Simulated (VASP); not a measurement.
# MnS: energy and pressure at two fixed cells, by functional

MnS, R3m (no. 160), 2 atoms in the cell.

The cell is changed on purpose: last atom moved by 0.05 Å along a1+a2+a3.

| Functional | Energy of the cell in POSCAR.step1 less that of the cell in POSCAR.step2 (eV/atom) | Pressure on the cell in POSCAR.step2 (GPa) | Gap of the cell in POSCAR.step2 on the mesh (eV) | Moment (μB/cell) | Time (s) |
|---|---|---|---|---|---|
| LDA, Barth-Hedin spin interpolation | 0.0406 | -13.2 | 0.00 | 4.42 | 94 |
| LDA, Vosko-Wilk-Nusair spin interpolation | 0.0378 | -10.9 | 0.00 | 4.62 | 90 |
| PW91, Barth-Hedin spin interpolation | 0.0126 | -3.3 | 0.00 | 4.68 | 119 |
| PW91, Vosko-Wilk-Nusair spin interpolation | 0.0108 | -2.4 | 0.00 | 4.74 | 122 |

Limits: Only one ferromagnetic start was run, so another order may lie lower, and runs that end with different moments don't compare functionals or settings alone; semilocal functionals, and a ferromagnetic order set by the start, often leave transition-metal compounds without the gap that they have.

## Input of the first row

INCAR:
```
ALGO = Normal ; EDIFF = 1E-7
ENCUT = 520 ; GGA = CA
GGA_COMPAT = F ; ISIF = 2
ISMEAR = 0 ; ISPIN = 2
KPAR = 2 ; LASPH = T
LCHARG = F ; LMAXMIX = 4
LORBIT = 11 ; LREAL = F
LWAVE = F ; MAGMOM = 4 0
NBANDS = 20 ; NELM = 150
PREC = Accurate ; SIGMA = 0.02
VOSKOWN = 0
```

KPOINTS:
```
k-points
0
Gamma
  10 10 10
```

POSCAR.step1:
```
MnS
1.0
    0.0000000000      2.6302888059      2.6302888059
    2.6302888059      0.0000000000      2.6302888059
    2.6302888059      2.6302888059      0.0000000000
Mn S
1 1
Direct
    0.0000000000      0.0000000000      0.0000000000
    0.5055418500      0.5055418500      0.5055418500
```

POSCAR.step2:
```
MnS
1.0
    0.0000000000      2.6045000000      2.6045000000
    2.6045000000      0.0000000000      2.6045000000
    2.6045000000      2.6045000000      0.0000000000
Mn S
1 1
Direct
    0.0000000000      0.0000000000      0.0000000000
    0.5055418500      0.5055418500      0.5055418500
```

Commands (each step's output is kept before the next begins):
```
cat potpaw_LDA.64/Mn_pv/POTCAR potpaw_LDA.64/S/POTCAR > POTCAR
cp POSCAR.step1 POSCAR
mpirun -np 2 vasp_std > vasp.out
rm WAVECAR CHG
cp POSCAR.step2 POSCAR
mpirun -np 2 vasp_std > vasp.out
```

Changes of the last row against the first:
```
(all steps)
- GGA = CA
- VOSKOWN = 0
+ GGA = 91
+ VOSKOWN = 1
- cat potpaw_LDA.64/Mn_pv/POTCAR potpaw_LDA.64/S/POTCAR > POTCAR
+ cat potpaw_PBE.64/Mn_pv/POTCAR potpaw_PBE.64/S/POTCAR > POTCAR
```

VASP 6.6.1 took 94 s on 2 cores (AMD EPYC 9R45 (Zen 5)), a shared host.
